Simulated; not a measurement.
zincblende-structured PtSb

Method: PBE, scalar-relativistic; no spin polarisation; PAW, 420 eV, 12×12×12 k-mesh, Gaussian smearing of 0.05 eV; PAW files: the program's generated set soft_2.

```
Pt Sb
1.0
     0.00000    3.00531    3.00531
     3.00531    0.00000    3.00531
     3.00531    3.00531    0.00000
Pt Sb
1 1
Direct
  0.00000 0.00000 0.00000
  0.25000 0.25000 0.25000
```

The start was a prototype's sites filled with these elements. The Crystallography Open Database lists the compound in space group P63/mmc, so this is a trial structure.

The geometry was relaxed with PBE and stays fixed; the gap of the first row includes a band path, the others are on their meshes. A negative pressure means that the level wants a smaller cell.

| level | k-mesh | gap (eV) | P (GPa) | rough cost (core-min) |
| --- | --- | --- | --- | --- |
| PBE | 12×12×12 | metal | 0.1 | – |
| PBE with spin–orbit coupling | 12×12×12 | metal | -0.1 | 1.1 |
| LDA | 12×12×12 | metal | -5.8 | 0.17 |

(1) Give the gap and the pressure for PBEsol (12×12×12).

(2) Give the gap and the pressure for r²SCAN (12×12×12, 500 eV).

Answers:

(1) Gap zero (metallic), pressure -3.7 GPa; cost of the order of 10 core-seconds.

(2) Gap zero (metallic), pressure -2.6 GPa; cost of the order of 27 core-seconds.

**Reading the ladder.**

To first order a pressure P at this geometry moves the equilibrium volume by ΔV/V ≈ P/B0, with B0 = 87 GPa from PBE's equation of state: r²SCAN −2.64/86.8 = −3.0 %, about 26.3 Å³/atom; PBEsol −3.71/86.8 = −4.3 %, about 26.0 Å³/atom; LDA −5.78/86.8 = −6.7 %, about 25.3 Å³/atom (from 27.14). These are estimates, not relaxations, and those over 6 % overshoot where the cell shrinks, since it stiffens.

The pressures rise from LDA over PBEsol to PBE. The gradient terms favour an uneven density and so weaken the binding; PBEsol's are smaller than PBE's, and LDA has none.

The cell is a metal with an odd number of electrons, and spin polarisation wasn't tried.

Pressures are a third of the stress tensor's trace; costs are rough, on shared cores (Arm Neoverse V1).
